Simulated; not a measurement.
An input and the part of its output that reports the observables at the nuclei.

The cell is a structure deposited in the COD, relaxed with PBE at fixed cell and then changed (volume scaled by 0.94, ions relaxed).

```yaml
crystal:
  lattice:
    - [4.0652823512, 0.0, 0.0]
    - [-2.0326411756, 3.5206377897, 0.0]
    - [0.0, 0.0, 6.5994716144]
  atoms:
    - { symbol: Cd, position: [0.3333333333, 0.6666666667, -0.0010297073] }
    - { symbol: Cd, position: [0.6666666667, 0.3333333333, 0.4989702927] }
    - { symbol: S, position: [0.3333333333, 0.6666666667, 0.3760297073] }
    - { symbol: S, position: [0.6666666667, 0.3333333333, 0.8760297073] }
kpoints:
  mp_grid: { grid: [12, 12, 7] }
scf:
  occupations: { method: fermi_dirac, width: 0.02 }
hamiltonian:
  xc: pbe
  pseudopotentials: { kind: paw }
output:
  forces: true
  stress: true
  populations: true
  efg: { quadrupole_moments_barn: { S: -0.0694 }, contact_densities: true }
relax:
  f_tol: 0.02
  max_steps: 60
```

```sh
dft run input.yaml --threads 1 --pin off --max-ram 3072MiB --backend cpu --events-out ev --progress --plain --runs-dir out
```

The run relaxes the ions first, and the block belongs to the relaxed positions.

Of the output, the block on the nuclei alone is shown; the set-up, the SCF iterations, energies, forces and stress are cut.

```
--- PAW observables at the nuclei: V_zz in 10²¹ V/m², potentials from the cell's mean, atoms counted from 1 ---
  atom   1  Cd V_zz =    +0.301892   η = 0.0000   by run symmetry: allowed
            electrostatic potential = -7704.863571 V   contact ρ = 1035904.208649 e/Å³
  atom   2  Cd V_zz =    +0.301892   η = 0.0000   by run symmetry: allowed
            electrostatic potential = -7704.863571 V   contact ρ = 1035904.208649 e/Å³
  atom   3  S  V_zz =    -0.054129   η = 0.0000   by run symmetry: allowed   C_q = +0.0908 MHz
            electrostatic potential = -1634.362869 V   contact ρ = 19765.858151 e/Å³
  atom   4  S  V_zz =    -0.054129   η = 0.0000   by run symmetry: allowed   C_q = +0.0908 MHz
            electrostatic potential = -1634.362869 V   contact ρ = 19765.858151 e/Å³
```

The relaxation (2 steps) took 16 s of wall time (16 s of CPU time) and 0.56 GiB at its peak, on 1 thread of AMD EPYC 9R14 (Zen 4) (x86_64; 16 cores open to the job, memory cap 3.0 GiB, no GPU), a shared host with a load of 0.5 a core.

Without spin–orbit coupling (the program notes it for Cd) the gradients can shift by some per cent, and by up to a factor of two, as the program warns. At this changed cell the PBE pressure is 7 GPa.
